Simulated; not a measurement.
## 4 guesses for Ga3PN2 and where they end

Computed with DFT PBE, scalar-relativistic, plane waves, PAW. Settings: cutoff 420 eV, Γ-centred meshes spaced at most about 0.3 Å⁻¹, and about 0.25 Å⁻¹ or finer for metals (2π included), Gaussian smearing. No spin polarisation in the final relaxations.

Each guess was relaxed in cell and atoms at zero pressure, within the symmetry of its start. Temperature and zero-point effects are left out. Coordination counts N or P atoms around Ga (for each partner element, those within 1.25 times its shortest distance or 1.15 times the sum of covalent radii, where it is the nearest in units of that sum or under 1.3).

| guess | made from | start group | V start (Å³/atom) | end group | V end (Å³/atom) | coordination at the end | gap on mesh (eV) | E over the lowest end (meV/atom) |
| --- | --- | --- | --- | --- | --- | --- | --- | --- |
| 1 | LaNi3Rh2 type | P6/mmm | 17.1 | P6/mmm | 13.1 | Ga 4 | 0 | 409 |
| 2 | Tb2Al3Pt type | R-3m | 16.3 | R-3m | 18.8 | Ga 4 | 0 | 396 |
| 3 | Li3GdBi2 type | P-3m1 | 18.0 | P-3m1 | 12.1 | Ga 6 | 0 | 0 |
| 4 | CsCu3O2 type | P-3m1 | 19.2 | ? | ? | ? | ? | ? |

Guess 4 as it starts:

```xyz
6
Lattice="5.0411 0.0000 0.0000 -2.5205 4.3657 0.0000 0.0000 0.0000 5.2254" Properties=species:S:1:pos:R:3 pbc="T T T"
Ga    1.2603    2.1828    0.0000
Ga    2.5205    0.0000    0.0000
Ga   -1.2603    2.1828    0.0000
P     0.0000    0.0000    2.6127
N     0.0000    2.9105    0.9928
N     2.5205    1.4552    4.2326
```

Question: Fill in the missing row: what does this guess relax into, and where does it rank?

Answer: It ends in space group P-3m1 (No. 164), with a = 5.653 Å, c = 2.854 Å, 13.2 Å³/atom and no gap. It lies 0.41 eV/atom over the lowest end, above guess 2 and within the noise of guess 1. Counting N or P atoms around Ga, this end has Ga 4 and the lowest (guess 3) has Ga 6.

```cif
data_structure
_symmetry_space_group_name_H-M 'P-3m1'
_symmetry_Int_Tables_number 164
_cell_length_a 5.6533
_cell_length_b 5.6533
_cell_length_c 2.8543
_cell_angle_alpha 90.000
_cell_angle_beta 90.000
_cell_angle_gamma 120.000
_cell_volume 79.00
loop_
_atom_site_label
_atom_site_type_symbol
_atom_site_symmetry_multiplicity
_atom_site_Wyckoff_symbol
_atom_site_fract_x
_atom_site_fract_y
_atom_site_fract_z
_atom_site_occupancy
Ga1 Ga 3 e 0.50000 0.50000 0.00000 1
P1 P 1 b 0.00000 0.00000 0.50000 1
N1 N 2 d 0.33333 0.66667 0.44939 1
```

Energies over the elements count from the elements' standard structures at the same level (N₂ as a molecule), with no fitted energy shifts. The references include black phosphorus.

Question: Is the lowest end bound against the elements?

Answer: No: its formation energy is +0.18 eV/atom. It can't be a ground state, since the elements alone are lower.

The k mesh leaves some 4 meV/atom of noise in the energy of each metallic cell. The zero gap of R-3m may come from the functional, which often closes small gaps. A magnetic state wasn't ruled out in cells without spin, among them R-3m, P6/mmm. The reference form of P is held partly by dispersion forces, which this level lacks. Cells relaxed within their symmetry can be saddle points. A lower structure may well exist outside this small set. Some candidate types were left out of the draw beforehand, so a known form may be missing.

Run times: 4 of the runs behind this (PBE cell relaxation; inputs of 6 atoms) needed 48 s to 3.3 min of wall time each, on one thread of AMD EPYC 7R43 (Zen 3). Launch command: `dft run input.yaml --threads 1 --pin off --max-ram 2560MiB --backend cpu --events-out ev --progress --plain --runs-dir out`. The hosts were shared with other jobs. The program was a development build.
